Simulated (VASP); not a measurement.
GeSe, 2 atoms in the cell. It takes space group Pm-3m (No. 221, cubic). Conventional cell: a = 3.470 Å, b = 3.470 Å, c = 3.470 Å, α = 90.00°, β = 90.00°, γ = 90.00°. Ge (site symmetry m-3m) has 8 Se at 3.00 Å as nearest neighbours. Se (site symmetry m-3m) has 8 Ge at 3.00 Å as nearest neighbours. The cell was built by a generator and needn't be a form met in nature.

```yaml
Program: VASP 6.6.1
Task: single point
Functional: PBEsol
Potentials_or_basis: VASP PAW PBE potentials, release 64 (Ge_d, Se)
Cutoff: 520 eV
k_mesh: 6 × 6 × 6
Occupations: fermi-dirac, width 0.02 eV
Spin: no spin polarisation
Dipole_correction: no
Further_INCAR_settings: ALGO = Normal; EDIFF = 1e-06; NBANDS = 17
```

Potentials or basis: VASP PAW PBE potentials, release 64 (Ge_d, Se).

Launch:

```bash
$ cat potpaw_PBE.64/Ge_d/POTCAR potpaw_PBE.64/Se/POTCAR > POTCAR
$ mpirun -np 1 vasp_std > vasp.out
```

Hardware: 1 thread of Intel(R) Xeon(R) 6975P-C (Granite Rapids), on a shared host.

Task: Estimate the wall time of this run.

Result: It took 6 s on 1 thread of Intel(R) Xeon(R) 6975P-C (Granite Rapids), with other jobs on the host, peak memory 0.16 GiB. Counts: scf iterations 12, k points 20.
